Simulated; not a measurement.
# Two self-consistent states of CrN, rocksalt type

An SCF can end in more than one state. Here CrN, rocksalt type, a borrowed structure type, volume estimated, is run from each state found earlier: which lies lowest, and what else changes?

All numbers below are computed with an electronic-structure code (DFT, PBE, plane waves, PAW).

## Step 1: The structure

Symmetry: Fm-3m, No. 225, cubic system. The conventional cell has a = 4.180 Å, b = 4.180 Å, c = 4.180 Å, α = 90.00°, β = 90.00°, γ = 90.00°. Cr (site symmetry m-3m) is surrounded by 6 N at 2.09 Å. Around N (site symmetry m-3m) lie 6 Cr at 2.09 Å.

Coordinates:

```
CELL_PARAMETERS angstrom
4.18026 2.09013 2.09013
2.09013 4.18026 2.09013
2.09013 2.09013 4.18026
ATOMIC_POSITIONS crystal
Cr 0.00000 0.00000 0.00000
Cr 0.50000 0.50000 0.50000
N 0.25000 0.25000 0.25000
N 0.75000 0.75000 0.75000
```

The states: A, Cr1 up, Cr2 up (collinear spin); B, Cr1 up, Cr2 down (collinear spin). Each run reads its own saved solution as saved_state.

## Step 2: State A: the run

Contents of input.yaml:

```yaml
crystal:
  lattice:
    - [4.18026257, 2.09013128, 2.09013128]
    - [2.09013128, 4.18026257, 2.09013128]
    - [2.09013128, 2.09013128, 4.18026257]
  atoms:
    - { symbol: Cr, position: [0.0, 0.0, 0.0], spin: 3.0 }
    - { symbol: Cr, position: [0.5, 0.5, 0.5], spin: 3.0 }
    - { symbol: "N", position: [0.25, 0.25, 0.25] }
    - { symbol: "N", position: [0.75, 0.75, 0.75] }
kpoints:
  mp_grid: { grid: [7, 7, 7], shift: [0.0, 0.0, 0.0] }
magnetization:
  spin_polarized: true
scf:
  occupations: { method: fermi_dirac, width: 0.0461 }
  lower_state_search: "off"
  max_iter: 200
hamiltonian:
  pseudopotentials: { kind: paw }
  xc: pbe
basis:
  ecutwfc: 420
  fft_grid_basis: typed
output:
  forces: true
  stress: true
  eigenvalues: true
  bader: true
  populations: true
  elf: true
  write_potential: true
  volumetric_format: npy
  dos:
    e_range: [-12, 8]
    de: 0.05
    projected: { site_lists: { Cr: [Cr], "N": ["N"] } }
checkpoint:
  read: saved_state
```

The program printed, cut to the lines that bear on the results:

```text
Warning: checkpoint.read: basis.xc_grid differs: saved 1, current 2 (points along each axis for each point of the dense box; where the key is left out runs that use forces, runs that use the stress, dielectric runs by a finite field, finite-displacement phonons, runs of [...]
Warning: RAYON_NUM_THREADS=1 ignored (pool sized by the plan → 1); use --threads N
[...]
Pseudopotentials: kind: paw
Pseudopotential: Cr, paw, valence charge 14, recommended cutoff 420 eV (normal), Cr.paw
Pseudopotential: N, paw, valence charge 5, recommended cutoff 420 eV (normal), N.paw
Functional definition: PBE
[...]
Crystal: 4 atoms, lattice volume = 36.524 Å³
Basis set: ecut = 420 eV, 707 PW (Γ), exchange–correlation on 72×72×72 points (8 copies of the dense FFT grid, shifted against one another)
Bands: 27, of which v1, the nominal top of the filled ones, is band 19 counted from 1 (18 counted from 0)
Symmetry: 24 space group operations
Space group: Fm-3m (ITA 225), of the structure as read, at distance tolerance 3.3e-5 Å
Magnetic group: BNS 225.116 (UNI 1618), of the structure as read, at distance tolerance 3.3e-5 Å
k-points: 44 of 343
[...]
Starting moments: Σ|m| = 6 μB on 2 of 4 sites; this step starts from the density that it was given
[...]
SCF iter   1: F=—  HF=-7524.774116 eV  |F-HF|=—  |Δ(HF+E_count)|=         —  Δρ=7.54e-3 (↑7.54e-3 ↓2.92e-3)  dr2=1.60e-3  dr2_m=5.90e-3  M=5.124 μB ∫|m|=5.253 μB  β_m=1.00  ethr=4.24e-6  ⟨swp⟩=2.1  Hψ=11700  notcnv=0
[...]
SCF converged after 17 iterations
Magnetization: 5.1222 μB (21.5611 up, 16.4389 down)
Absolute magnetization: 5.2528 μB (∫|ρ↑−ρ↓|, with the PAW one-centre terms)
Spin contamination: 0.0572 ħ² per cell (⟨S²⟩ above its minimum at these occupations)
Per-site moments (μB) at R_I (Å): [(2.210213195553514, 0.8621791560937502), (2.2102131955535125, 0.8621791560937497), (-0.02506051966892893, 0.8621791560937502), (-0.0250605196689284, 0.8621791560937497)]
Free energy (F): -7524.852317 eV
[...]
E sigma→0 (E₀):  -7524.832968 eV
Entropy (-TS):   -0.038699 eV (-9.675 meV/atom)
Fermi energy:    16.660297 eV
[...]
--- Forces (eV/Å), atoms counted from 1 ---
  atom   1  Cr    -0.00000000     0.00000000     0.00000000
  atom   2  Cr    -0.00000000    -0.00000000    -0.00000000
  atom   3  N      0.00000000     0.00000000     0.00000000
  atom   4  N     -0.00000000    -0.00000000    -0.00000000
[...]
--- Stress (GPa, compression-positive) ---
       -4.859541      -0.150642      -0.150642
       -0.150642      -4.859541      -0.150642
       -0.150642      -0.150642      -4.859541
  P = ⅓ Tr σ = -4.8595 GPa (-48.595 kbar)
--- Band table (eV; the first three rows and the last of 88) ---
[... band rows left out ...]
[...]
--- Löwdin populations: 4 sites ---
  site symbol       q [e]    m [muB]
     0     Cr     13.1185     2.5780
     1     Cr     13.1185     2.5780
     2      N      5.8086    -0.0278
     3      N      5.8086    -0.0278
  spilling = 0.003837 (of n_electrons = 38.000000)
--- Bader charges: 4 sites ---
  site symbol  charge [e]  shift [e]    m [muB]
     0     Cr      1.4949     0.0006     2.4887
     1     Cr      1.4949     0.0006     2.4887
     2      N     -1.4949     0.0006     0.0724
     3      N     -1.4949     0.0006     0.0724
  estimated error of the sums over rays = 3.7e-4 e
```

Run time: 24 s. Hardware: 1 thread of an x86-64 CPU, shared host; peak memory 0.45 GiB.

## Step 3: State A: levels and charges

Counts of states in windows (eV from the Fermi level; tetrahedra), total and projected:

| from | to | total | up | down | Cr d | N p |
| --- | --- | --- | --- | --- | --- | --- |
| -8.0 | -7.0 | 0.88 | 0.71 | 0.17 | 0.27 | 0.52 |
| -7.0 | -6.0 | 2.27 | 1.03 | 1.23 | 0.51 | 1.54 |
| -6.0 | -5.0 | 3.00 | 2.03 | 0.97 | 1.08 | 1.80 |
| -5.0 | -4.0 | 4.00 | 1.68 | 2.32 | 1.52 | 2.40 |
| -4.0 | -3.0 | 1.62 | 0.51 | 1.10 | 0.51 | 1.07 |
| -3.0 | -2.0 | 0.76 | 0.56 | 0.19 | 0.46 | 0.29 |
| -2.0 | -1.0 | 1.59 | 1.53 | 0.06 | 1.36 | 0.20 |
| -1.0 | 0.0 | 3.79 | 3.42 | 0.37 | 3.20 | 0.49 |
| 0.0 | 1.0 | 2.09 | 1.19 | 0.90 | 1.59 | 0.42 |
| 1.0 | 2.0 | 3.61 | 1.25 | 2.36 | 2.93 | 0.42 |
| 2.0 | 3.0 | 4.53 | 1.05 | 3.48 | 3.55 | 0.75 |
| 3.0 | 4.0 | 2.66 | 1.01 | 1.65 | 1.62 | 0.77 |
| 4.0 | 5.0 | 1.15 | 0.00 | 1.15 | 0.69 | 0.39 |

By element, from the tables in the log (a charge is positive for electrons lost): Löwdin charges also hold the electrons that the projection spills.

| element | atoms | Bader charge (e) | Bader volume (Å³) | Löwdin charge (e) | Bader moment, size (μB) |
| --- | --- | --- | --- | --- | --- |
| Cr | 2 | +1.49 | 8.0 | +0.88 | 2.49 |
| N | 2 | -1.49 | 10.3 | -0.81 | 0.07 |

Löwdin charges rest on a small set of atomic orbitals that misses 0.4 % of the electrons, so they need not add up to the cell's charge and can differ from Bader's even in sign.

The main site moments: Cr1 up, Cr2 up.

## Step 4: State B: the run

Changes to input.yaml since step 2:

```diff
@@ -7,3 +7,3 @@
     - { symbol: Cr, position: [0.0, 0.0, 0.0], spin: 3.0 }
-    - { symbol: Cr, position: [0.5, 0.5, 0.5], spin: 3.0 }
+    - { symbol: Cr, position: [0.5, 0.5, 0.5], spin: -3.0 }
     - { symbol: "N", position: [0.25, 0.25, 0.25] }
@@ -12,2 +12,10 @@
   mp_grid: { grid: [7, 7, 7], shift: [0.0, 0.0, 0.0] }
+  band_path:
+    path:
+      - [1.125, 1.125, 0.75]
+      - [0.0, 0.0, 0.0]
+      - [1.0, 1.0, 1.0]
+      - [1.0, 1.25, 0.75]
+      - [0.5, 1.0, 0.5]
+    npoints: 13
 magnetization:
```

The program printed, cut to the lines that bear on the results:

```text
Warning: checkpoint.read: basis.xc_grid differs: saved 1, current 2 (points along each axis for each point of the dense box; where the key is left out runs that use forces, runs that use the stress, dielectric runs by a finite field, finite-displacement phonons, runs of [...]
Warning: RAYON_NUM_THREADS=1 ignored (pool sized by the plan → 1); use --threads N
[...]
Pseudopotentials: kind: paw
Pseudopotential: Cr, paw, valence charge 14, recommended cutoff 420 eV (normal), Cr.paw
Pseudopotential: N, paw, valence charge 5, recommended cutoff 420 eV (normal), N.paw
Functional definition: PBE
[...]
Crystal: 4 atoms, lattice volume = 36.524 Å³
Basis set: ecut = 420 eV, 707 PW (Γ), exchange–correlation on 72×72×72 points (8 copies of the dense FFT grid, shifted against one another)
Bands: 27, of which v1, the nominal top of the filled ones, is band 19 counted from 1 (18 counted from 0)
Symmetry: 12 space group operations
Space group: R-3m (ITA 166), of the structure as read, at distance tolerance 3.3e-5 Å
[...]
Entropy (-TS):   -0.005182 eV (-1.295 meV/atom)
Fermi energy:    16.597815 eV
[...]
--- Forces (eV/Å), atoms counted from 1 ---
  atom   1  Cr     0.00000000    -0.00000000     0.00000000
  atom   2  Cr     0.00000000     0.00000000     0.00000000
  atom   3  N      0.00000015     0.00000015     0.00000015
  atom   4  N     -0.00000015    -0.00000015    -0.00000015
[...]
--- Stress (GPa, compression-positive) ---
       -5.475451      -6.502221      -6.502221
       -6.502221      -5.475451      -6.502221
       -6.502221      -6.502221      -5.475451
  P = ⅓ Tr σ = -5.4755 GPa (-54.755 kbar)
--- Band table (eV; the first three rows and the last of 88) ---
[... band rows left out ...]
[...]
--- Löwdin populations: 4 sites ---
  site symbol       q [e]    m [muB]
     0     Cr     13.0954     2.5863
     1     Cr     13.0954    -2.5863
     2      N      5.8292    -0.0000
     3      N      5.8292    -0.0000
  spilling = 0.003971 (of n_electrons = 38.000000)
--- Bader charges: 4 sites ---
  site symbol  charge [e]  shift [e]    m [muB]
     0     Cr      1.5118     0.0005     2.5180
     1     Cr      1.5118     0.0005    -2.5180
     2      N     -1.5118     0.0005     0.0000
     3      N     -1.5118     0.0005     0.0000
  estimated error of the sums over rays = 3.9e-4 e
```

Wall time 23 s (1 thread of an x86-64 CPU, shared host); peak memory 0.45 GiB.

## Step 5: State B: levels and charges

States per cell by energy window, from dos.tsv and pdos.tsv (tetrahedra; eV from the Fermi level):

| from | to | total | up | down | Cr d | N p |
| --- | --- | --- | --- | --- | --- | --- |
| -8.0 | -7.0 | 0.60 | 0.30 | 0.30 | 0.18 | 0.36 |
| -7.0 | -6.0 | 2.56 | 1.28 | 1.28 | 0.62 | 1.70 |
| -6.0 | -5.0 | 2.57 | 1.29 | 1.29 | 0.90 | 1.56 |
| -5.0 | -4.0 | 4.24 | 2.12 | 2.12 | 1.70 | 2.45 |
| -4.0 | -3.0 | 1.83 | 0.91 | 0.91 | 0.65 | 1.14 |
| -3.0 | -2.0 | 0.50 | 0.25 | 0.25 | 0.29 | 0.20 |
| -2.0 | -1.0 | 2.04 | 1.02 | 1.02 | 1.63 | 0.37 |
| -1.0 | 0.0 | 3.68 | 1.84 | 1.84 | 2.93 | 0.64 |
| 0.0 | 1.0 | 1.28 | 0.64 | 0.64 | 1.09 | 0.15 |
| 1.0 | 2.0 | 3.92 | 1.96 | 1.96 | 3.18 | 0.52 |
| 2.0 | 3.0 | 4.79 | 2.40 | 2.40 | 3.72 | 0.75 |
| 3.0 | 4.0 | 2.47 | 1.24 | 1.24 | 1.55 | 0.69 |
| 4.0 | 5.0 | 1.53 | 0.77 | 0.77 | 0.88 | 0.56 |

By element, from the tables in the log (a charge is positive for electrons lost): Löwdin charges also hold the electrons that the projection spills.

| element | atoms | Bader charge (e) | Bader volume (Å³) | Löwdin charge (e) | Bader moment, size (μB) |
| --- | --- | --- | --- | --- | --- |
| Cr | 2 | +1.51 | 8.0 | +0.90 | 2.52 |
| N | 2 | -1.51 | 10.3 | -0.83 | 0.00 |

The Löwdin projection spills 0.4 % of the electrons and depends on the orbitals chosen; where it disagrees with Bader's partition, neither is an observable.

The main site moments: Cr1 up, Cr2 down.

## Step 6: The states side by side

| state | free energy (meV/atom) | largest site moment (μB) | size of the net moment (μB/cell) | gap (eV) | pressure (GPa) | largest force (eV/Å) | SCF cycles |
| --- | --- | --- | --- | --- | --- | --- | --- |
| A | 87.2 | 2.21 | 5.12 | metal | -4.9 | 0.00 | 17 |
| B | 0.0 | 2.22 | 0.00 | metal | -5.5 | 0.00 | 9 |

State B lies lowest, 87.2 meV per atom under state A. At the same volume their pressures differ by 0.6 GPa. Every run converged, so convergence alone does not show that a state is the lowest.

Caveats: the k mesh is coarse for a cell without a gap.
